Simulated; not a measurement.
## Notes on Tl₈InGe₃

```yaml
crystal:
  lattice:
    - [7.83614, -0.02156, -0.00593]
    - [-0.01391, 5.04736, -0.00081]
    - [-0.00712, -0.00150, 9.36479]
  atoms:
    - { symbol: Tl, position: [0.04423, 0.17705, 0.68197] }
    - { symbol: Tl, position: [0.44850, 0.75293, 0.15997] }
    - { symbol: Tl, position: [0.55725, 0.17387, 0.80607] }
    - { symbol: Tl, position: [0.96443, 0.74341, 0.34650] }
    - { symbol: Ge, position: [0.30221, 0.21733, 0.46205] }
    - { symbol: In, position: [0.24050, 0.68971, 0.89332] }
    - { symbol: Ge, position: [0.78273, 0.25978, 0.17334] }
    - { symbol: Ge, position: [0.70653, 0.77366, 0.57338] }
    - { symbol: Tl, position: [0.11760, 0.28847, 0.07194] }
    - { symbol: Tl, position: [0.31941, 0.81865, 0.58260] }
    - { symbol: Tl, position: [0.62701, 0.12133, 0.42679] }
    - { symbol: Tl, position: [0.83623, 0.75192, 0.87160] }
```

Single point with r2SCAN, no spin polarisation. Cutoff 500 eV, PAW datasets, 3×4×2 (shifted by 0.5, 0.5, 0.5 steps) k mesh, fermi-dirac filling (width 0.1 eV).

Question: Which element gives electrons and which takes them?

Answer: Bader charges in e: Tl -0.09 to +0.19, In +0.11, Ge -0.30 to -0.14. In the mean In gives up most and Ge takes most.

Question: What do density and ELF say about some of the short contacts?

Answer: Ge–Tl at 2.31 Å: least valence density 0.65 e/Å³ and ELF 0.44 there. In–Tl at 2.80 Å: least valence density 0.31 e/Å³ and ELF 0.32 there. Tl–Tl at 2.97 Å: least valence density 0.24 e/Å³ and ELF 0.19 there. These are pseudo-fields; inside the PAW spheres they differ from the all-electron ones.

Question: What does the stress say?

Answer: The pressure is 2.9 GPa (compression positive), so with the atoms held at these fractions the cell would first expand; the forces are large, so a full relaxation may end otherwise. The principal stresses -1.1, 1.7, 8.2 GPa differ, so its shape would change too.

Question: What happens at the Fermi level?

Answer: It is a metal, with about 6.7 states/eV a cell as the mean within 0.25 eV of the Fermi level, mostly Ge p (39 %) and Tl p (38 %).

Question: Which atom feels the largest force, and which way?

Answer: The largest is on Tl10: 5.33 eV/Å, components (0.60, -4.97, 1.84). It makes 171° with the line to a nearest neighbour, Ge5 at 2.31 Å, pointing away from it.

Origin: a cell with a point defect, so it need not be a known compound. Caveats: the k mesh is coarse if the cell is a metal; atoms or cell far from equilibrium.

Run time: the run behind this (12 atoms in its input) needed 3.9 min (wall time) on 2 threads (processor not recorded). The program was a development build.
